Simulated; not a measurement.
All numbers below come from DFT PBE, scalar-relativistic, plane waves, PAW. Settings: cutoff 420 eV, Γ-centred meshes spaced at most about 0.3 Å⁻¹, and about 0.25 Å⁻¹ or finer for metals (2π included), Gaussian smearing. No spin polarisation.

These are static total energies at zero pressure.

Problem. Which of these relaxed structures of ScGa₃P₂ is the lowest in energy?
A.

```xyz
6
Lattice="5.0690 0.0000 0.0000 0.0000 5.0690 0.0000 0.0000 0.0000 5.4085" Properties=species:S:1:pos:R:3 pbc="T T T"
Sc    2.5345    2.5345    0.0000
Ga    2.5345    2.5345    2.7042
Ga    0.0000    0.0000    1.3311
Ga    0.0000    0.0000    4.0773
P     0.0000    2.5345    0.0000
P     2.5345    0.0000    0.0000
```

B.

```xyz
6
Lattice="1.9235 -7.5504 0.0000 1.9235 7.5504 0.0000 0.0000 0.0000 3.8358" Properties=species:S:1:pos:R:3 pbc="T T T"
Sc    0.0000    0.0000    0.0000
Ga    1.9235    0.0000    1.9179
Ga    1.9235    2.6913    0.0000
Ga    1.9235   -2.6913    0.0000
P     1.9235    5.6453    1.9179
P     1.9235   -5.6453    1.9179
```

C.

```xyz
6
Lattice="4.8693 0.0000 0.0000 -2.4347 4.2170 0.0000 0.0000 0.0000 5.4759" Properties=species:S:1:pos:R:3 pbc="T T T"
Sc    0.0000    0.0000    2.7379
Ga    0.0000    0.0000    0.0000
Ga    0.0000    2.8113    2.7379
Ga    2.4347    1.4057    2.7379
P     0.0000    2.8113    0.0000
P     2.4347    1.4057    0.0000
```

D.

```xyz
6
Lattice="5.2494 0.0000 0.0000 -2.6247 4.5461 0.0000 0.0000 0.0000 4.5364" Properties=species:S:1:pos:R:3 pbc="T T T"
Sc    0.0000    0.0000    0.0000
Ga    2.6247    0.0000    2.2682
Ga   -1.3123    2.2731    2.2682
Ga    1.3123    2.2731    2.2682
P     2.6247    1.5154    0.0000
P     0.0000    3.0307    0.0000
```

Solution. B. The next of these, D, lies 211 meV/atom higher. Forms: B Cmmm; D P6/mmm; A P4/mmm; C P6/mmm. Counting P atoms around Ga and Sc (those within 1.25 times the shortest such distance or 1.15 times the sum of covalent radii; the shortest distance is added where it is long for a bond; a slash parts the counts of unlike sites): B has Sc 4, Ga 4 from 2.7 Å/4+2 from 2.8 Å; D has Sc 6, Ga 4 from 2.7 Å; A has Sc 4, Ga 4 from 2.9 Å/8 from 3.7 Å; C has Sc 12 from 3.9 Å, Ga 2 from 2.7 Å/6 from 2.8 Å. All come from invented guesses. Shaken at random and relaxed again, B falls into a cell with space group Pmmm (No. 47), 64 meV/atom lower and the lowest form computed, so it is a saddle point or a shallow minimum.

Cells without such a test can be saddle points. Some candidate types were left out of the draw beforehand, so a known form may be missing.
